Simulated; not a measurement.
Computed with DFT PBE, scalar-relativistic, plane waves, PAW. All cells share a 420 eV cutoff and Γ-centred k meshes spaced at most about 0.3 Å⁻¹ (about 0.25 or finer for metals, 2π included). No spin polarisation.

Formation energies are uncorrected and refer to the elements' standard structures at the same level.

Temperature and zero-point effects are left out. The comparison covers the computed candidates alone. An odd number of electrons in the primitive cell allows no gap without spin; a larger cell or a magnetic state could open one. The reference form of Se is held partly by dispersion forces, which this level lacks.

A search for GaSe3 gave 9 distinct relaxed structures. Coordination counts Se atoms around Ga (those within 1.25 times the shortest such distance or 1.15 times the sum of covalent radii, 1.27 where that leaves under three; the shortest distance is added where it exceeds 1.18 times the sum of covalent radii). Cells relaxed within their symmetry can be saddle points.

Question: Which structure of GaSe3 came out lowest?

Answer: The one with space group Im-3m (No. 229), reached from: random cell. It has a = 5.610 Å, 22.1 Å³/atom, no gap on the mesh. Ga is surrounded by 6 Se at 2.80 Å; Se has 2 Ga at 2.80 Å and 4 Se at 2.80 Å. Its energy over the elements is −0.07 eV/atom. Whether it is stable depends on the other phases of the system, which aren't compared here. An observed structure of this formula, if there is one, may be missing.

```
Ga Se
1.0
    -2.80485    2.80485    2.80485
     2.80485   -2.80485    2.80485
     2.80485    2.80485   -2.80485
Ga Se
1 3
Direct
  0.00000 0.00000 0.00000
  0.00000 0.50000 0.50000
  0.50000 0.00000 0.50000
  0.50000 0.50000 0.00000
```

Question: How much higher is the Pm-3m structure with 21.2 Å³/atom and coordination Ga 12 from 3.1 Å (reached from: Mg3Hg type (Pm-3m))?

Answer: 0.49 eV/atom. It has no gap on its mesh.

Question: How much higher is the P6_3/mmc structure with 26.3 Å³/atom and coordination Ga 12 from 3.2 Å (reached from: Ni3Sn (D0_19) type (P6_3/mmc))?

Answer: 0.37 eV/atom. It has no gap on its mesh. It holds Se–Se units of three or more atoms (shortest 2.52 Å).

Some types were kept out of the candidates beforehand, so the set may lack a known form.
